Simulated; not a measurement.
# Th3N4 (R-3m): other levels of theory at one geometry, part 2 of 2

Task: rerun one cell of Th3N4 (R-3m) with changes to the functional and spin–orbit coupling, and weigh what each level gives against its time.

DFT at several levels, plane waves, PAW. The steps go on from the part before.

**3. r²SCAN**

File input.yaml:

```yaml
crystal:
  lattice:
    - [1.9393476918, 1.1196829119, 9.1602673281]
    - [-1.9393476918, 1.1196829119, 9.1602673281]
    - [0.0, -2.2393658238, 9.1602673281]
  atoms:
    - { symbol: Th, position: [0.0, 0.0, 0.0] }
    - { symbol: Th, position: [0.2218589691, 0.2218589691, 0.2218589691] }
    - { symbol: Th, position: [0.7781410309, 0.7781410309, 0.7781410309] }
    - { symbol: "N", position: [0.1325869385, 0.1325869385, 0.1325869385] }
    - { symbol: "N", position: [0.8674130615, 0.8674130615, 0.8674130615] }
    - { symbol: "N", position: [0.3769354801, 0.3769354801, 0.3769354801] }
    - { symbol: "N", position: [0.6230645199, 0.6230645199, 0.6230645199] }
basis:
  ecutwfc: 500
  ecutrho_ratio: 4
kpoints:
  mp_grid: { grid: [8, 8, 8] }
hamiltonian:
  xc: r2scan
scf:
  occupations: { method: gaussian, width: 0.05 }
output:
  forces: true
  stress: true
  eigenvalues: true
  populations: true
  hubbard: { sites: [{ species: Th, l: f }] }
  write_density: true
  write_potential: true
  elf: true
  volumetric_format: npy
```

The run is started by

```sh
> dft run input.yaml --threads 4 --pin off --max-ram 6144MiB --backend cpu --events-out ev --progress --plain --runs-dir out
```

Output:

```text
Warning: RAYON_NUM_THREADS=4 ignored (pool sized by the plan → 4); use --threads N
basis.fft_grid_basis auto: the FFT boxes are laid along the combinations [[1, -1, 0], [0, 1, 0], [0, -1, 1]] of the cell's own vectors, 3.879, 9.430 and 3.879 Å long. The dense box has 30×72×30 points. Along the cell's own vectors, as sized, it would have 72×72×72, 5.76 times as many. Of the 12 symmetry operations that the crystal satisfies within crystal.symmetry.tolerance (time reversal apart; of a slab, those that keep its plane) the dense box along the cell's own vectors carries 12, and the one as laid loses 8 of those. basis.fft_grid_basis: typed keeps the cell's own vectors: state it where this run's energies or levels are differenced outside the engine with another run's, or held beside a run that keeps those vectors. Those combinations have planes normal to reciprocal vector 3, as the cell's own vectors have. Each planar average written beside output.write_density, output.write_potential has a row for each plane of the box: 30. The volumetric files lie along those combinations, not along the cell's own vectors: a cube or XSF file states them, and fields.json those of NumPy files.
Th: projections on atomic orbitals take those of the free atom [Xe 4f14 5d10] 5f0 6s2 6p6 6d2 7s2, of charge +0.00 (hamiltonian.pseudopotentials.projection_atoms); the dataset's partial waves leave at most 9.8e-5 of an orbital's norm unspanned inside its sphere
Engine: dft, aarch64-unknown-linux-gnu
Pseudopotentials: kind: paw
Pseudopotential: Th, paw, valence charge 12, recommended cutoff 500 eV (meta_gga), Th.paw
Pseudopotential: N, paw, valence charge 5, recommended cutoff 500 eV (meta_gga), N.paw
Functional definition: r2SCAN
  parameter k0 = 0.174
  parameter k1 = 0.065
  parameter a1 = 4.9479
  exchange = r2scan_x(k0 = k0, k1 = k1, a1 = a1)
  correlation = r2scan_c
Crystal: 7 atoms, lattice volume = 119.347 Å³
Basis set: ecut = 500 eV, 3033 PW (Γ), FFT grids on a1−a2, a2, −a2+a3, exchange–correlation on 120×288×120 points (64 copies of the dense FFT grid, shifted against one another)
Bands: 35, of which v1, the nominal top of the filled ones, is band 28 counted from 1 (27 counted from 0)
Symmetry: 12 space group operations
Space group: R-3m (ITA 166), of the structure as read, at distance tolerance 4.9e-5 Å
k-points: 65 of 512
Non-local potential: Th, projectors of the file, l = 0: 3, l = 1: 2, l = 2: 2, l = 3: 3
Non-local potential: N, projectors of the file, l = 0: 2, l = 1: 2, l = 2: 1
PAW form: soft (Blöchl's): semilocal exchange-correlation on the pseudo side does not see the compensation charge
PAW frozen core: Th, regenerated for the run's functional (the file was generated under x = pbe(κ = 0.804, μ = 0.2195149727645171), c = pbe(β = 0.06672455060314922))
PAW frozen core: N, regenerated for the run's functional (the file was generated under x = pbe(κ = 0.804, μ = 0.2195149727645171), c = pbe(β = 0.06672455060314922))
PAW one-centre angular grid: Th, 974 points (default); XC on 160 Gauss nodes
PAW one-centre angular grid: N, 302 points (default); XC on 160 Gauss nodes
Initial density: superposition of atomic densities (neutral atoms: chi_scale 0, normalization atom), corrected by the library's trained network
Initial wavefunctions: pseudopotential atomic-orbital guess
Functional: x = r2scan, c = r2scan; τ floored in thin density (d = 2e-4 eV/Å³)
SCF iter   1: F=—  HF=-41285.616835 eV  |F-HF|=—  |Δ(HF+E_count)|=         —  Δρ=1.40e-2  dr2=3.78e-1  dr2_τ=4.09e-1  ethr=1.77e-3  ⟨swp⟩=5.6  Hψ=10569  notcnv=0
preconditioner: auto → Resta (q_TF=auto, 2.405 Å⁻¹)  ε∞=4.7  [insulator: Δε(μ)=1.942 eV  Ē_g=12.488 eV  σ=0.050 eV  W_gap=1.00  n_scr=30 (ndim 8)  ℏωp=24.0 eV  f_vac=0.000  D(μ)=0.00/eV (n_scr^D=0)  ε∞_Penn≈4.7]
SCF iter   2: F=—  HF=-41285.791482 eV  |F-HF|=—  |Δ(HF+E_count)|=   1.75e-1  Δρ=6.53e-3  dr2=2.45e-2  dr2_τ=1.33e-2  ethr=6.74e-4  ⟨swp⟩=3.0  Hψ=4455  notcnv=0  defer=133
SCF iter   3: F=—  HF=-41285.792545 eV  |F-HF|=—  |Δ(HF+E_count)|=   1.06e-3  Δρ=3.07e-3  dr2=7.31e-3  dr2_τ=5.54e-4  ethr=4.38e-5  ⟨swp⟩=2.0  Hψ=3717  notcnv=0  defer=133
SCF iter   4: F=—  HF=-41285.792948 eV  |F-HF|=—  |Δ(HF+E_count)|=   4.02e-4  Δρ=9.08e-4  dr2=9.01e-4  dr2_τ=1.72e-4  ethr=1.30e-5  ⟨swp⟩=2.7  Hψ=3961  notcnv=0  defer=133
SCF iter   5: F=—  HF=-41285.792902 eV  |F-HF|=—  |Δ(HF+E_count)|=   4.52e-5  Δρ=2.72e-4  dr2=9.54e-5  dr2_τ=1.67e-5  ethr=1.61e-6  ⟨swp⟩=2.0  Hψ=3182  notcnv=0  defer=133
SCF iter   6: F=—  HF=-41285.792909 eV  |F-HF|=—  |Δ(HF+E_count)|=   6.79e-6  Δρ=7.80e-5  dr2=9.06e-6  dr2_τ=4.45e-7  ethr=1.70e-7  ⟨swp⟩=2.0  Hψ=3147  notcnv=0  defer=133
SCF iter   7: F=—  HF=-41285.792911 eV  |F-HF|=—  |Δ(HF+E_count)|=   1.77e-6  Δρ=1.87e-5  dr2=5.38e-7  dr2_τ=3.46e-8  ethr=1.62e-8  ⟨swp⟩=2.1  Hψ=3356  notcnv=0  defer=133
SCF iter   8: F=-41285.792911 eV  HF=-41285.792911 eV  |F-HF|=8.73e-10  |Δ(HF+E_count)|=   4.16e-8  Δρ=3.63e-6  dr2=1.52e-8  dr2_τ=5.63e-10  ethr=1.79e-10  ⟨swp⟩=18.6  Hψ=19026  notcnv=0
SCF 1 converged in 8 iterations: F = -41285.792911 eV  dr2 = 1.52e-8
SCF converged after 8 iterations
Free energy (F): -41285.792911 eV
Harris-Foulkes:  -41285.792911 eV  (|F-HF|=8.73e-10)
Internal energy: -41285.792911 eV  (E = F + TS)
E sigma→0 (E₀):  -41285.792911 eV
Fermi energy:    14.539027 eV
--- Per-component energies (eV) ---
  E_band       = 78.361779
  E_kinetic    = 1203.894288
  E_local      = -1627.069103  (includes V_loc(G=0)·N_el)
  E_nonlocal   = 650.583950
  E_hartree    = 467.950971
  E_xc         = -1362.158450
  E_vxc        = -930.703262  (∫ρ·V_xc dr)
  E_paw        = -36738.803711  (= ΣΔE_a)
  E_vpaw       = -203.483902  (= ΣTr[D̂ρ^β])
  E_aug_tail   = 0.000068  (compensation charges beyond the density's cutoff)
  E_vtau       = 49.235357  (kinetic-family band-sum trace: ∫τ·v_τ [+ j·A + Jᵃ·Aᵃ] dr)
  E_ewald      = -3880.516063
  E_core_change = 0.325139  (= ΣΔE_core)
  E_smearing   = -0.000000  (= −TS)
  E_closure    = 0.000000  (closes the sum)
  Σ components = -41285.792911   (vs F -41285.792911, Δ=0.00e0)
--- Forces (eV/Å), atoms counted from 1 ---
  atom   1  Th     0.00000000     0.00000000     0.00000000
  atom   2  Th     0.00000000     0.00000000    -0.05056402
  atom   3  Th     0.00000000    -0.00000000     0.05056402
  atom   4  N      0.00000000     0.00000000    -0.03883197
  atom   5  N      0.00000000    -0.00000000     0.03883197
  atom   6  N      0.00000000     0.00000000     0.00266299
  atom   7  N      0.00000000    -0.00000000    -0.00266299
  max |Σ_I F_I| component: 2.73e-17 eV/Å
--- Stress (GPa, compression-positive) ---
       -0.715555       0.000000       0.000000
        0.000000      -0.715555       0.000000
        0.000000       0.000000      -0.369522
  P = ⅓ Tr σ = -0.6002 GPa (-6.002 kbar)
--- Band table (eV; the first three rows and the last of 65) ---
  k-point 0: bands = ["-25.4370", "-25.1794", "-25.0965", "-4.4925", "-4.2466", "-2.6257", "-2.6257", "-2.6028", "-2.6028", "-2.4044", "-2.4044", "-2.2945", "-0.0955", "-0.0350", "1.6117", "2.0592", "10.0467", "10.0467", "10.3239", "10.4786", "10.4786", "11.0280", "11.2120", "11.2282", "11.2282", "12.5425", "12.5425", "13.0724", "15.8500", "16.1894", "16.4749", "16.4749", "17.0882", "17.1531", "17.1531"]
  k-point 1: bands = ["-25.4250", "-25.1651", "-25.0868", "-4.5291", "-4.1834", "-3.1392", "-2.9901", "-2.7303", "-2.7077", "-2.6444", "-2.4371", "-2.3260", "0.4427", "0.5813", "1.7084", "1.9180", "10.0497", "10.1921", "10.2675", "10.6927", "10.7162", "10.7211", "11.2820", "11.3157", "11.9375", "12.2130", "12.5571", "12.9414", "15.8970", "16.0182", "16.6446", "16.8587", "16.9924", "17.1617", "17.5683"]
  k-point 2: bands = ["-25.3960", "-25.1289", "-25.0643", "-4.6890", "-4.3464", "-3.7863", "-3.5932", "-3.0121", "-2.8590", "-2.7805", "-2.5165", "-2.4131", "1.0306", "1.3053", "1.7035", "2.2103", "9.9379", "10.2490", "10.8175", "10.8512", "10.9850", "11.1231", "11.3287", "11.6857", "12.1608", "12.3488", "12.6517", "12.8113", "15.6431", "16.3102", "16.8726", "17.0102", "17.2318", "17.4112", "17.7632"]
  k-point 64: bands = ["-25.4349", "-25.1881", "-25.0899", "-4.7680", "-3.6553", "-2.8006", "-2.6661", "-2.6661", "-2.5420", "-2.5420", "-2.4248", "-2.4248", "-0.1282", "0.6507", "0.9676", "2.2525", "10.2121", "10.2121", "10.2147", "10.2903", "10.2903", "10.6182", "11.1847", "11.1847", "12.0759", "12.5419", "12.6339", "12.6339", "16.0103", "16.6241", "16.6241", "16.7240", "16.7642", "16.9970", "16.9970"]
--- Löwdin populations: 7 sites ---
  site symbol       q [e]
     0     Th     11.1357
     1     Th     11.1366
     2     Th     11.1366
     3      N      5.5219
     4      N      5.5219
     5      N      5.7017
     6      N      5.7017
  spilling = 0.002573 (of n_electrons = 56.000000)
--- Occupation matrices: 3 shells (Löwdin-built; ε = 2.00e-2, provisional) ---
  Th0 f_5F: site group D3d (-3m)
  Th0 f_5F -      Tr n = 0.3388  λ = 0.010 0.031 0.031 0.039 0.063 0.063 0.101  [z3 0.59 A2u(1.00) | 3× x(x2-3y2) 0.33 Eu(0.67) | 2× z(x2-y2) 0.47 Eu(1.00) | y(3x2-y2) 0.59 A2u(1.00)]
  Th1 f_5F: site group C3v (3m)
  Th1 f_5F -      Tr n = 0.3395  λ = 0.037 0.037 0.040 0.049 0.049 0.054 0.074  [6× xz2 0.17 E(0.67) | z3 0.52 A1(1.00)]
  Th2 f_5F: site group C3v (3m)
  Th2 f_5F -      Tr n = 0.3395  λ = 0.037 0.037 0.040 0.049 0.049 0.054 0.074  [6× xz2 0.17 E(0.67) | z3 0.52 A1(1.00)]
  Tr n, λ and their labels are of the run-group-symmetrised matrices; stabiliser: 24 of 24 elements of G0×{1,Θ} (closed), max defect 3.3e-16 at τ = 4.2e-3
```

Run time: 15 s. Hardware: 4 threads of Arm Neoverse V2, shared host; peak memory 0.86 GiB.

Read off: volume 17.050 Å³/atom, pressure -0.60 GPa, mesh gap 1.85 eV.

The maps below are laid out on this run's own conventional cell (a, b, c = 3.879, 3.879, 27.481 Å).

Density in a lattice plane of the grid's cell (edges 3.88 and 27.48 Å, at 0.000 of the third edge), which holds Th and N.

Ten even steps from '0' (0.03 e/Å³) to '9' (2.39 e/Å³):
```
000100
211111
930003
641114
530003
000100
410101
520002
001210
000000
001210
520002
410101
000100
530003
641114
930003
211111
000100
261016
```
Columns run along the first of these edges and rows up along the second, over one cell in 6 and 20 even steps from the bottom left corner. Atoms in the plane (fractional): Th at (0.00, 0.00), Th at (1.00, 0.22), Th at (1.00, 0.78), N at (1.00, 0.13), N at (1.00, 0.87), N at (1.00, 0.38), N at (0.00, 0.62).

ELF in the same plane.

Ten even steps from ' ' (0.03) to '@' (0.82):
```
::  ==##==  
@@++::##::++
%%@@..  ..@@
##@@::%%::@@
@@@@      @@
    ::--::  
@@##..++..##
@@@@..  ..@@
    ::==::  
            
    ::==::  
@@@@..  ..@@
@@##..++..##
    ::--::  
@@@@      @@
##@@::%%::@@
%%@@..  ..@@
@@++::##::++
::  ==##==  
  %%::  ::%%
```
Columns run along the first of these edges and rows up along the second, over one cell in 6 and 20 even steps from the bottom left corner. Atoms in the plane (fractional): Th at (0.00, 0.00), Th at (1.00, 0.22), Th at (1.00, 0.78), N at (1.00, 0.13), N at (1.00, 0.87), N at (1.00, 0.38), N at (0.00, 0.62).

Both are smooth fields of the valence electrons: close to the nuclei they are not physical.

Maxima of ELF outside the ion cores: 0.84 in the shell around N, 0.7 Å from N; 0.84 beside N, off the lines to its neighbours, 0.7 Å from N.

**4. PBEsol**

input.yaml: that of step 3 with these lines changed.

```diff
@@ -14,3 +14,3 @@
 basis:
-  ecutwfc: 500
+  ecutwfc: 420
   ecutrho_ratio: 4
@@ -19,3 +19,3 @@
 hamiltonian:
-  xc: r2scan
+  xc: pbesol
 scf:
@@ -28,5 +28 @@
   hubbard: { sites: [{ species: Th, l: f }] }
-  write_density: true
-  write_potential: true
-  elf: true
-  volumetric_format: npy
```

The run is started by

```sh
> dft run input.yaml --threads 4 --pin off --max-ram 6144MiB --backend cpu --events-out ev --progress --plain --runs-dir out
```

Output (excerpt; [...] marks lines left out):

```text
Warning: RAYON_NUM_THREADS=4 ignored (pool sized by the plan → 4); use --threads N
[...]
Th: projections on atomic orbitals take those of the free atom [Xe 4f14 5d10] 5f0 6s2 6p6 6d2 7s2, of charge +0.00 (hamiltonian.pseudopotentials.projection_atoms); the dataset's partial waves leave at most 9.8e-5 of an orbital's norm unspanned inside its sphere
[...]
[... 1 set-up line as earlier in the session ...]
Pseudopotential: Th, paw, valence charge 12, recommended cutoff 420 eV (normal), Th.paw
Pseudopotential: N, paw, valence charge 5, recommended cutoff 420 eV (normal), N.paw
Functional definition: PBEsol
[...]
Crystal: 7 atoms, lattice volume = 119.347 Å³
Basis set: ecut = 420 eV, 2347 PW (Γ), FFT grids on a1−a3, a2−a3, a3, exchange–correlation on 54×54×128 points (8 copies of the dense FFT grid, shifted against one another)
Bands: 35, of which v1, the nominal top of the filled ones, is band 28 counted from 1 (27 counted from 0)
[...]
  P = ⅓ Tr σ = -4.8522 GPa (-48.522 kbar)
--- Band table (eV; the first three rows and the last of 65) ---
[...]
--- Löwdin populations: 7 sites ---
  site symbol       q [e]
     0     Th     11.2555
     1     Th     11.2515
     2     Th     11.2515
     3      N      5.4420
     4      N      5.4420
     5      N      5.6123
     6      N      5.6123
  spilling = 0.002372 (of n_electrons = 56.000000)
--- Occupation matrices: 3 shells (Löwdin-built; ε = 2.00e-2, provisional) ---
  Th0 f_5F: site group D3d (-3m)
  Th0 f_5F -      Tr n = 0.3507  λ = 0.012 0.033 0.033 0.041 0.064 0.064 0.103  [z3 0.59 A2u(1.00) | 3× x(x2-3y2) 0.33 Eu(0.67) | 2× z(x2-y2) 0.46 Eu(1.00) | y(3x2-y2) 0.59 A2u(1.00)]
  Th1 f_5F: site group C3v (3m)
  Th1 f_5F -      Tr n = 0.3531  λ = 0.038 0.038 0.041 0.052 0.052 0.057 0.075  [7× z3 0.14 E(0.57)]
  Th2 f_5F: site group C3v (3m)
  Th2 f_5F -      Tr n = 0.3531  λ = 0.038 0.038 0.041 0.052 0.052 0.057 0.075  [7× z3 0.14 E(0.57)]
  Tr n, λ and their labels are of the run-group-symmetrised matrices; stabiliser: 24 of 24 elements of G0×{1,Θ} (closed), max defect 3.4e-16 at τ = 4.2e-3
```

Run time: 5.6 s. Hardware: 4 threads of Arm Neoverse V2, shared host; peak memory 0.58 GiB.

Result: volume 17.050 Å³/atom, pressure -4.85 GPa, mesh gap 1.43 eV.

**5. LDA**

input.yaml: that of step 4 with these lines changed.

```diff
@@ -19,3 +19,3 @@
 hamiltonian:
-  xc: pbesol
+  xc: lda
 scf:
```

The run is started by

```sh
> dft run input.yaml --threads 4 --pin off --max-ram 6144MiB --backend cpu --events-out ev --progress --plain --runs-dir out
```

Output (excerpt; [...] marks lines left out):

```text
Warning: RAYON_NUM_THREADS=4 ignored (pool sized by the plan → 4); use --threads N
[...]
Th: projections on atomic orbitals take those of the free atom [Xe 4f14 5d10] 5f0 6s2 6p6 6d2 7s2, of charge +0.00 (hamiltonian.pseudopotentials.projection_atoms); the dataset's partial waves leave at most 9.8e-5 of an orbital's norm unspanned inside its sphere
[...]
[... 3 set-up lines as earlier in the session ...]
Functional definition: SPW92
[...]
Crystal: 7 atoms, lattice volume = 119.347 Å³
Basis set: ecut = 420 eV, 2347 PW (Γ), FFT grids on a1−a3, a2−a3, a3
Bands: 35, of which v1, the nominal top of the filled ones, is band 28 counted from 1 (27 counted from 0)
[... 1 set-up line as earlier in the session ...]
[...]
  P = ⅓ Tr σ = -7.6550 GPa (-76.550 kbar)
--- Band table (eV; the first three rows and the last of 65) ---
[...]
--- Löwdin populations: 7 sites ---
  site symbol       q [e]
     0     Th     11.2583
     1     Th     11.2552
     2     Th     11.2552
     3      N      5.4401
     4      N      5.4401
     5      N      5.6108
     6      N      5.6108
  spilling = 0.002312 (of n_electrons = 56.000000)
--- Occupation matrices: 3 shells (Löwdin-built; ε = 2.00e-2, provisional) ---
  Th0 f_5F: site group D3d (-3m)
  Th0 f_5F -      Tr n = 0.3521  λ = 0.012 0.033 0.033 0.041 0.064 0.064 0.104  [z3 0.59 A2u(1.00) | 3× x(x2-3y2) 0.33 Eu(0.67) | 2× z(x2-y2) 0.46 Eu(1.00) | y(3x2-y2) 0.59 A2u(1.00)]
  Th1 f_5F: site group C3v (3m)
  Th1 f_5F -      Tr n = 0.3540  λ = 0.038 0.038 0.041 0.052 0.052 0.057 0.076  [7× z3 0.14 E(0.57)]
  Th2 f_5F: site group C3v (3m)
  Th2 f_5F -      Tr n = 0.3540  λ = 0.038 0.038 0.041 0.052 0.052 0.057 0.076  [7× z3 0.14 E(0.57)]
  Tr n, λ and their labels are of the run-group-symmetrised matrices; stabiliser: 24 of 24 elements of G0×{1,Θ} (closed), max defect 3.4e-16 at τ = 4.2e-3
```

It took 5.5 s on 4 threads of Arm Neoverse V2, shared host; peak memory 0.57 GiB.

This gives: volume 17.050 Å³/atom, pressure -7.66 GPa, gap on the mesh 1.43 eV.

**6. The ladder**

This closing draws on all 2 parts.

| level | mesh | gap on the mesh (eV) | pressure (GPa) | time |
| --- | --- | --- | --- | --- |
| PBE | 8×8×8 | 1.50 | 0.0 | 35 s* |
| LDA | 8×8×8 | 1.43 | -7.7 | 5.5 s |
| PBEsol | 8×8×8 | 1.43 | -4.9 | 5.6 s |
| PBE+SOC | 8×8×8 | 1.40 | -0.4 | 59 s* |
| r²SCAN | 8×8×8 | 1.85 | -0.6 | 15 s |

Times are on 4 threads of Arm Neoverse V2, shared host. * Includes bands or densities of states.

The pressure runs from -7.7 GPa (LDA) to 0.0 GPa (PBE); a negative pressure means that level wants a smaller cell, a positive one a larger cell. The gap is widest with r²SCAN (1.85 eV) and narrowest with PBE+SOC (1.40 eV). Spin–orbit coupling alone moves the gap by -0.10 eV. Total energies of different levels have different zeros and can't be compared.
